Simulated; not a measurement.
Be started in the widest void in chalcopyrite ZnSiP2, 65 atoms, charge +1

The calculation used an electronic-structure code, DFT, PBEsol, PAW, plane waves.

Command:

```sh
dft run in.yaml --threads 8 --pin off --max-ram 118750MiB --runs-dir r --events-out ev --progress --plain --backend cuda --devices 0, --max-vram 170GiB
```

The input less its lattice and atoms (starting moments on atoms near the defect: 1 μB in all):

```yaml
crystal:
  symmetry: { detect: false }
kpoints:
  mp_grid: { grid: [1, 1, 1], shift: [0.25, 0.25, 0.25] }
hamiltonian:
  xc: pbesol
total_charge: 1
magnetization:
  spin_polarized: true
scf:
  occupations: { method: fermi_dirac, width: 0.01 }
relax:
  f_tol: 0.03
  max_steps: 80
  escape_saddle: false
  adjacent_minimum: "off"
output:
  forces: true
  eigenvalues: true
  populations: true
  charged_corrections: { epsilon: 11 }
```

Start:

```
Zn Si P Be
1.0
    10.70463   -0.00005   -0.00001
    -0.00005   10.70463   -0.00001
    -0.00001   -0.00001   10.44518
Zn Si P Be
16 16 32 1
Direct
  0.00007 0.00184 0.99704
  0.99813 0.49794 0.00014
  0.50134 0.99733 0.00054
  0.49899 0.49957 0.99971
  0.00160 0.25230 0.25217
  0.00214 0.75123 0.25119
  0.49728 0.24899 0.24704
  0.49784 0.75104 0.24839
  0.25274 0.00047 0.75092
  0.25478 0.50053 0.75289
  0.74901 0.00162 0.74950
  0.75011 0.50099 0.75354
  0.25036 0.25049 0.50175
  0.25334 0.75119 0.49614
  0.75117 0.25107 0.50174
  0.75027 0.75101 0.50026
  0.00048 0.99968 0.49703
  0.00179 0.49728 0.49950
  0.49899 0.99895 0.50162
  0.50128 0.50034 0.49908
  0.24730 0.00130 0.24734
  0.24818 0.50075 0.25110
  0.74979 0.00009 0.25175
  0.75057 0.49958 0.25233
  0.24930 0.25004 0.00232
  0.24929 0.74765 0.99956
  0.75060 0.25049 0.99910
  0.74961 0.74713 0.99784
  0.00151 0.24668 0.75267
  0.00115 0.75161 0.75165
  0.50132 0.25293 0.74866
  0.49955 0.75338 0.75198
  0.13392 0.12806 0.12540
  0.13157 0.62464 0.12538
  0.62835 0.12255 0.12532
  0.63182 0.62392 0.12399
  0.11702 0.12488 0.62522
  0.11664 0.62581 0.62557
  0.61901 0.12855 0.62565
  0.61523 0.62085 0.62615
  0.36832 0.37518 0.12422
  0.36592 0.87533 0.12391
  0.86972 0.37339 0.12441
  0.86819 0.87574 0.12686
  0.37597 0.11775 0.37523
  0.37425 0.61438 0.37572
  0.87166 0.11654 0.37455
  0.87003 0.61634 0.37620
  0.12440 0.38257 0.37195
  0.12528 0.88208 0.37499
  0.62358 0.37810 0.37327
  0.62360 0.88165 0.37497
  0.12743 0.37037 0.87472
  0.12634 0.86323 0.87367
  0.62519 0.36413 0.87783
  0.62160 0.86874 0.87543
  0.38169 0.37781 0.62312
  0.38123 0.87802 0.62452
  0.88389 0.37648 0.62546
  0.88283 0.87639 0.62050
  0.37371 0.13170 0.87422
  0.37359 0.63536 0.87624
  0.87526 0.12816 0.87579
  0.87365 0.62965 0.87438
  0.75021 0.49930 0.50927
```

Steps:

```
 step  energy less the first (eV)  largest force component (eV/Å)
start                       0.000                           1.437
    1                      -0.486                           0.469
    2                      -0.583                           0.102
    3                      -0.590                           0.013
```

A structure on the way, about -0.49 eV from the start:

```
Zn Si P Be
1.0
    10.70463   -0.00005   -0.00001
    -0.00005   10.70463   -0.00001
    -0.00001   -0.00001   10.44518
Zn Si P Be
16 16 32 1
Direct
  0.99897 0.00135 0.99907
  0.99823 0.49867 0.99978
  0.50137 0.99807 0.00046
  0.49825 0.49971 0.99961
  0.00119 0.25058 0.25086
  0.00170 0.75288 0.24949
  0.49763 0.24790 0.24765
  0.49768 0.75227 0.24844
  0.25253 0.99976 0.75195
  0.25267 0.49890 0.75331
  0.74938 0.00138 0.74973
  0.75145 0.50180 0.75465
  0.25030 0.24871 0.50271
  0.25195 0.75229 0.49835
  0.75057 0.24881 0.50102
  0.75103 0.75210 0.49991
  0.99973 0.99944 0.50004
  0.00598 0.49890 0.50105
  0.49976 0.99999 0.49994
  0.49533 0.50095 0.49996
  0.24904 0.00103 0.24788
  0.24898 0.50026 0.25007
  0.74974 0.00049 0.25119
  0.75014 0.50075 0.24315
  0.25027 0.24875 0.00095
  0.24903 0.74884 0.00036
  0.74927 0.24932 0.99862
  0.75010 0.74955 0.99944
  0.00241 0.24474 0.75187
  0.00219 0.75104 0.75057
  0.50039 0.24982 0.75016
  0.49714 0.75370 0.75212
  0.13232 0.12587 0.12477
  0.13040 0.62450 0.12587
  0.63083 0.12361 0.12500
  0.62924 0.62656 0.12253
  0.11845 0.12251 0.62597
  0.11968 0.62582 0.62628
  0.61801 0.12608 0.62536
  0.61652 0.62159 0.62469
  0.36774 0.37497 0.12454
  0.36599 0.87545 0.12357
  0.86921 0.37195 0.12269
  0.86727 0.87563 0.12620
  0.37446 0.11751 0.37557
  0.37294 0.61834 0.37392
  0.87425 0.11694 0.37468
  0.87187 0.61331 0.37504
  0.12580 0.38046 0.37343
  0.12514 0.88340 0.37542
  0.62469 0.38360 0.37340
  0.62411 0.88146 0.37481
  0.12516 0.36767 0.87550
  0.12496 0.86635 0.87543
  0.62454 0.36659 0.87560
  0.62407 0.86811 0.87461
  0.38121 0.37475 0.62608
  0.38169 0.87779 0.62461
  0.88394 0.37650 0.62462
  0.88229 0.87503 0.62487
  0.37487 0.13094 0.87528
  0.37351 0.63371 0.87597
  0.87487 0.12977 0.87570
  0.87520 0.63320 0.87511
  0.75137 0.50038 0.50922
```

End:

```xyz
65
Lattice="10.7046 -0.0001 0.0000 -0.0001 10.7046 0.0000 0.0000 0.0000 10.4452" Properties=species:S:1:pos:R:3 pbc="T T T"
Zn    0.0038   10.6970    0.0186
Zn   10.6973    5.3490   10.4404
Zn    5.3326    0.0032    0.0056
Zn    5.3370    5.3531   10.4329
Zn    0.0114    2.6681    2.6129
Zn    0.0154    8.0709    2.5916
Zn    5.3244    2.6269    2.5929
Zn    5.3432    8.0316    2.6126
Zn    2.6885   10.6888    7.8570
Zn    2.6745    5.3440    7.8538
Zn    8.0288   10.6972    7.8329
Zn    8.0446    5.3456    7.8930
Zn    2.6716    2.6583    5.2428
Zn    2.6705    8.0474    5.2365
Zn    8.0396    2.6285    5.2325
Zn    8.0168    8.0797    5.2243
Si    0.0063    0.0061    5.2271
Si    0.0758    5.3415    5.2241
Si    5.3543    0.0035    5.2262
Si    5.2749    5.3684    5.2208
Si    2.6771    0.0045    2.6052
Si    2.6780    5.3543    2.6021
Si    8.0293    0.0115    2.6110
Si    8.0303    5.3580    2.5068
Si    2.6815    2.6753   10.4407
Si    2.6711    8.0235    0.0133
Si    8.0300    2.6590   10.4328
Si    8.0274    8.0406   10.4326
Si    0.0168    2.6190    7.8561
Si    0.0064    8.0353    7.8343
Si    5.3528    2.6797    7.8316
Si    5.3203    8.0629    7.8592
P     1.4178    1.3387    1.3020
P     1.3902    6.6824    1.3156
P     6.7685    1.3342    1.3031
P     6.7466    6.7091    1.2764
P     1.2736    1.3098    6.5474
P     1.2771    6.6971    6.5415
P     6.6129    1.3332    6.5347
P     6.6079    6.6543    6.5159
P     3.9434    4.0190    1.3027
P     3.9294    9.3614    1.3072
P     9.3000    3.9847    1.2822
P     9.2762    9.3644    1.3096
P     4.0023    1.2529    3.9323
P     3.9825    6.6380    3.9063
P     9.3739    1.2606    3.9112
P     9.3531    6.5586    3.9131
P     1.3663    4.0685    3.9075
P     1.3405    9.4522    3.9268
P     6.6992    4.1426    3.9209
P     6.6798    9.4499    3.9058
P     1.3253    3.9277    9.1411
P     1.3349    9.2835    9.1497
P     6.6849    3.9294    9.1437
P     6.6823    9.3024    9.1399
P     4.0701    4.0058    6.5389
P     4.0889    9.3758    6.5309
P     9.4612    4.0345    6.5178
P     9.4483    9.3658    6.5293
P     4.0158    1.4188    9.1356
P     4.0011    6.7741    9.1438
P     9.3641    1.3864    9.1492
P     9.3712    6.7811    9.1427
Be    8.0425    5.3906    5.2952
```

The run converged.

Time: 5.2 s of wall time on one NVIDIA GB200 with 8 processor threads, on a host shared with other runs; peak host memory 2 GiB.

How much energy did the relaxation gain, and which atom moved most?

0.59 eV in 3 steps, from a start with small random displacements (neighbours that lie too close to an added atom are first pushed off); atom 24 (Si) moved 0.13 Å, the median atom 0.03 Å (drift of the whole cell removed).

The moment started at 1 μB and ended at 1.0 μB; no other spin state is shown. The one k point has no symmetry partners, which can distort the end along one axis.
